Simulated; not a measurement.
Computed with an electronic-structure code (plane waves, PAW, 420 eV cutoff): PBE, scalar-relativistic, no spin polarisation, Γ-centred 10×10×10 mesh, 0.05 eV Gaussian smearing; PAW files: the program's generated set soft_2.

The calculation on XRh3, where X is one element, gave:

| Property | Result |
| --- | --- |
| Space group | Pm-3m (No. 221) |
| Conventional cell | a = 3.946 Å, b = 3.946 Å, c = 3.946 Å, α = 90.00°, β = 90.00°, γ = 90.00° |
| Volume | 15.36 Å³/atom |
| Band gap | zero (metallic) |
| Density of states at the Fermi level | about 1 states/(eV·atom) |
| Bader charges | X 1.69; Rh -0.56 e |
| f electrons (orthogonalised atomic orbitals) | X 14.00 |
| Formation energy from the elements (0 K, uncorrected) | -0.73 eV/atom |
| Bulk modulus (Birch–Murnaghan) | 219 GPa |
| Pressure derivative B0′ | 4.8 |

Sites: X on 1a, Rh on 3c.

**Question.** Which element is X?
A. Ta
B. Lu
C. Hf
D. W

**Answer.** C. X is Hf, so the compound is HfRh3.

The start was a prototype's sites filled with these elements; the Crystallography Open Database holds the compound in this structure.

No spin–orbit coupling, a notable omission for heavy elements.

Timing: 8 of the runs behind this (PBE single point; inputs of 4 atoms) needed 3.2 to 24 s of wall time each (median 3.6 s), on 2 threads of Arm Neoverse V2. Launch command: `dft run input.yaml --threads 2 --pin off --max-ram 2662MiB --backend cpu --events-out ev --progress --plain --runs-dir out`. The hosts were shared, and the program was a development build.
